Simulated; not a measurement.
## CuS in the NiAs-type structure

Level of theory: DFT, PBEsol, scalar-relativistic, collinear spin; plane waves to 420 eV with PAW datasets, 10×10×6 k-mesh, Gaussian smearing of 0.05 eV. The datasets are the program's generated set soft_2.

```
Cu S
1.0
     3.55326    0.00000    0.00000
    -1.77663    3.07721    0.00000
     0.00000    0.00000    5.19090
Cu S
2 2
Direct
  0.00000 0.00000 0.00000
  0.00000 0.00000 0.50000
  0.33333 0.66667 0.25000
  0.66667 0.33333 0.75000
```

This is a trial structure made by placing the elements on a prototype's sites, so it needn't be the stable form.

Magnetic state: non-magnetic, site spin moments none.

Question: Which orbitals carry the states at the Fermi level, and how many states are there?

Answer: Within 0.1 eV of it: S 3p 65 %, Cu 3d 32 % (shares among the projected shells). The density of states at the Fermi level is about 2.9 states/eV per cell, averaged over 0.3 eV.

Density of states (tetrahedra, averaged over 0.5 eV; states/eV per cell of 4 atoms; energy in eV from the Fermi level; projections on Löwdin-orthogonalised atomic orbitals, summed over sites):

```tsv
E	total	S 3p	Cu 3d up	Cu 3d down	Cu 4s	S 3s
-7.10	1.4	0.8	0.1	0.1	0.3	0.0
-6.60	2.1	1.4	0.1	0.1	0.3	0.1
-6.10	2.2	1.5	0.2	0.2	0.2	0.1
-5.60	1.9	1.2	0.3	0.3	0.1	0.1
-5.10	3.3	1.7	0.7	0.7	0.1	0.0
-4.60	4.9	2.3	1.2	1.2	0.1	0.0
-4.10	7.4	2.8	2.2	2.2	0.0	0.0
-3.60	2.6	0.4	1.1	1.1	0.0	0.0
-3.10	6.3	0.1	3.0	3.0	0.0	0.0
-2.60	12.6	0.4	6.0	6.0	0.1	0.1
-2.10	4.7	1.0	1.7	1.7	0.1	0.1
-1.60	3.6	1.1	1.1	1.1	0.1	0.2
-1.10	2.4	1.1	0.6	0.6	0.0	0.1
-0.60	2.6	1.4	0.5	0.5	0.1	0.1
-0.10	2.8	1.7	0.5	0.5	0.1	0.0
0.40	2.8	1.9	0.4	0.4	0.0	0.0
0.90	0.3	0.2	0.0	0.0	0.0	0.0
1.40	0.0	0.0	0.0	0.0	0.0	0.0
1.90	0.0	0.0	0.0	0.0	0.0	0.0
2.40	0.0	0.0	0.0	0.0	0.0	0.0
2.90	0.3	0.0	0.0	0.0	0.2	0.0
3.40	0.9	0.1	0.0	0.0	0.5	0.0
3.90	1.5	0.2	0.0	0.0	0.7	0.1
4.40	2.5	0.4	0.0	0.0	0.9	0.1
4.90	2.1	0.4	0.0	0.0	0.7	0.1
5.40	0.8	0.1	0.0	0.0	0.2	0.0
5.90	1.3	0.1	0.0	0.0	0.2	0.0
```

The starting moments died out; a magnetic state reached from other starts isn't excluded. No antiparallel order was tried, and in such compounds it can hold moments and open a gap where a parallel start collapses.

The run behind this (4 atoms in its input, 3 SCF iterations) took 22 s (wall time) on 4 threads (processor not recorded). Launch command: `dft run input.yaml --threads 4 --pin off --max-ram 4096MiB --backend cpu --events-out ev --progress --plain --runs-dir out`. The program was a development build.
